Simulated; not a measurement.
Computed with DFT PBE, scalar-relativistic, plane waves, PAW. All cells share a 420 eV cutoff and Γ-centred k meshes spaced at most about 0.3 Å⁻¹ (about 0.25 or finer for metals, 2π included). No spin polarisation.

Formation energies are uncorrected and refer to the elements' standard structures at the same level (N₂ as a molecule).

These are static total energies at zero pressure. The comparison covers the computed candidates alone. These runs have no spin–orbit coupling, which can matter for Ta. The cell is a metal run without spin; a magnetic state may lie lower.

A search for Ta2AlN2 gave 7 distinct relaxed structures. Coordination counts N atoms around Al and Ta (those within 1.25 times the shortest such distance or 1.15 times the sum of covalent radii; a plus sign parts nearer from farther groups; the shortest distance is added where it is long for a bond; a slash parts the counts of unlike sites). Cells relaxed within their symmetry can be saddle points.

Question: What is the best candidate for Ta2AlN2?

Answer: The one with space group I4/mmm (No. 139), reached from: Ba2ZnN2 type (I4/mmm). It has a = 3.014 Å, c = 16.226 Å, 14.7 Å³/atom, no gap on the mesh. Ta is surrounded by 5 N at 2.13–2.25 Å, 1 Al at 2.98 Å and 8 Ta at 3.01–3.02 Å; around Al lie 2 Ta at 2.98 Å and 4 Al at 3.01 Å; N is surrounded by 5 Ta at 2.13–2.25 Å. Its energy over the elements is −0.51 eV/atom. A negative formation energy is needed for stability but isn't enough: competing phases decide. An observed structure of this formula, if there is one, may be missing.

```
Ta Al N
1.0
    -1.50715    1.50715    8.11294
     1.50715   -1.50715    8.11294
     1.50715    1.50715   -8.11294
Ta Al N
2 1 2
Cartesian
  0.0000 0.0000 2.9843
  0.0000 0.0000 13.2416
  0.0000 0.0000 0.0000
  0.0000 0.0000 5.2294
  0.0000 0.0000 10.9965
```

Question: How much higher is the P6/mmm structure with 15.6 Å³/atom and coordination Ta 6, Al 12 from 4.4 Å (reached from: random cell)?

Answer: 1.41 eV/atom. It has no gap on its mesh.

Question: How much higher is the Cmmm structure with 15.6 Å³/atom and coordination Ta 4/4+8 from 3.4 Å, Al 2 (reached from: random cell)?

Answer: 1.68 eV/atom. It has no gap on its mesh. It holds N–N pairs (shortest 1.22 Å).
